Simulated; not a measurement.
# One input, then a changed one: LiPd

First run: DFT, PBEsol, PAW with the program's default frozen-core files, scalar-relativistic.

Command: `dft run input.yaml --threads 1 --pin off --max-ram 2048MiB --backend cpu --events-out ev --progress --plain --runs-dir out` It took 8.2 s on 1 thread of Arm Neoverse V1, on a shared host, peak memory 0.37 GiB.

```yaml
crystal:
  lattice:
    - [2.750732427, 0.0, 0.0]
    - [-1.3753662135, 2.3822041608, 0.0]
    - [0.0, 0.0, 4.1805067842]
  atoms:
    - { symbol: Li, position: [0.0, 0.0, 0.0] }
    - { symbol: Pd, position: [0.3333333333, 0.6666666667, 0.5] }
kpoints:
  mp_grid: { grid: [15, 15, 9] }
  band_path:
    path:
      - [0.0, 0.0, 0.0]
      - [0.5, 0.0, 0.0]
      - [0.3333333333, 0.3333333333, 0.0]
      - [0.0, 0.0, 0.0]
      - [0.0, 0.0, 0.5]
      - [0.5, 0.0, 0.5]
      - [0.3333333333, 0.3333333333, 0.5]
      - [0.0, 0.0, 0.5]
      - [0.5, 0.0, 0.5]
    npoints: 6
scf:
  occupations: { method: fermi_dirac, width: 0.05 }
hamiltonian:
  xc: pbesol
  pseudopotentials: { kind: paw }
output:
  forces: true
  stress: true
  eigenvalues: true
  efg: { contact_densities: true }
  populations: true
  write_density: true
  write_potential: true
  elf: true
  volumetric_format: npy
```

The base volume is that of a database entry, with shape and atoms relaxed on PAW files at held volume, so it needn't be at zero pressure; the structure needn't be the stable phase, at rest or compressed.

This run: the series' base cell.

It converges in 6 SCF iterations at a pressure of -1.24 GPa, cutoff 420 eV.

The input is then changed:

```diff
   occupations: { method: fermi_dirac, width: 0.05 }
+  algorithm: direct_min
 hamiltonian:
```

Question: Predict the outcome of the changed run.

Answer: It converges in 4 SCF iterations at a pressure of -1.24 GPa, cutoff 420 eV, free energy 0.0 meV/atom against the first run's. Results part of its log:
```
SCF 1 converged in 4 iterations: F = -7110.445810 eV  dr2 = 2.65e-8
  Residual-converged pass: ⟨swp⟩=6.0  Hψ=8599  notcnv=0  max |occ|·‖R‖ = 9.9e-9 eV (tolerance 1.0e-8 eV)  dr2=2.35e-8  dr2_onsite=4.82e-9  max |Δocc| = 5.6e-9
  greatest PAW one-centre occupation: 1.000 electrons in one spin orbital (limit 2), on the Li atom at site 0 (counted from 0), in its partial waves of l = 0
NSCF: frozen V_eff on 49 k-points
SCF converged after 4 iterations
Stability not checked: this state was not tested for a lower state beside it, because a direct minimisation reached the state, and no test of it is asked (direct_minimisation; see scf.lower_state_search)
Free energy (F): -7110.445810 eV
Harris-Foulkes:  -7110.445810 eV  (|F-HF|=2.16e-8)
Internal energy: -7110.438937 eV  (E = F + TS)
E sigma→0 (E₀):  -7110.442374 eV
Entropy (-TS):   -0.006873 eV (-3.436 meV/atom)
Fermi energy:    11.845668 eV
--- Per-component energies (eV) ---
  E_band       = -337.757635
  E_kinetic    = 537.698776
  E_local      = -2733.788500  (includes V_loc(G=0)·N_el)
  E_nonlocal   = 185.734755
  E_hartree    = 1120.155536
  E_xc         = -178.778875
  E_vxc        = -225.564402  (∫ρ·V_xc dr)
  E_paw        = -3704.806105  (= ΣΔE_a)
  E_vpaw       = -342.153090  (= ΣTr[D̂ρ^β])
  E_aug_tail   = 0.000234  (compensation charges beyond the density's cutoff)
  E_ewald      = -2336.957282
  E_core_change = 0.302524  (= ΣΔE_core)
  E_smearing   = -0.006873  (= −TS)
  E_closure    = 0.000000  (closes the sum)
  Σ components = -7110.445810   (vs F -7110.445810, Δ=0.00e0)
--- Forces (eV/Å), atoms counted from 1 ---
  atom   1  Li     0.00000000    -0.00000000     0.00000000
  atom   2  Pd     0.00000000     0.00000000     0.00000000
  max |Σ_I F_I| component: 9.25e-18 eV/Å
--- Stress (GPa, compression-positive) ---
       -1.230617       0.000000       0.000000
       -0.000000      -1.230617       0.000000
        0.000000       0.000000      -1.252820
  P = ⅓ Tr σ = -1.2380 GPa (-12.380 kbar)
--- PAW observables at the nuclei: V_zz in 10²¹ V/m², potentials from the cell's mean, atoms counted from 1 ---
  atom   1  Li V_zz =    -0.210753   η = 0.0000   by run symmetry: allowed
            electrostatic potential = -173.749721 V   contact ρ = 93.317096 e/Å³
  atom   2  Pd V_zz =    +9.156037   η = 0.0000   by run symmetry: allowed
            electrostatic potential = -7246.731919 V   contact ρ = 864363.057269 e/Å³
--- Band table (eV; the first three rows and the last of 135) ---
  k-point 0: bands = ["-72.2434", "-37.9613", "-37.8408", "-37.8408", "-33.1316", "5.7905", "7.8686", "9.1946", "9.1946", "10.7671", "10.7671", "12.8497", "19.2573", "28.5223", "28.5223"]
  k-point 1: bands = ["-72.2434", "-37.9618", "-37.8408", "-37.8408", "-33.1311", "5.8343", "7.9212", "9.1960", "9.1960", "10.7617", "10.7617", "12.4889", "19.7634", "28.5325", "28.5325"]
  k-point 2: bands = ["-72.2434", "-37.9629", "-37.8408", "-37.8408", "-33.1297", "5.9455", "8.0950", "9.1997", "9.1997", "10.7482", "10.7482", "11.6549", "21.0295", "28.5344", "28.5344"]
  k-point 134: bands = ["-72.2017", "-38.0651", "-38.0639", "-37.9148", "-33.0827", "8.5099", "8.8338", "8.8887", "9.0892", "10.1264", "14.8656", "17.1491", "18.0042", "19.2281", "19.3729"]
--- Löwdin populations: 2 sites ---
  site symbol       q [e]
     0     Li      2.9327
     1     Pd     17.5639
  spilling = 0.023971 (of n_electrons = 21.000000)
```
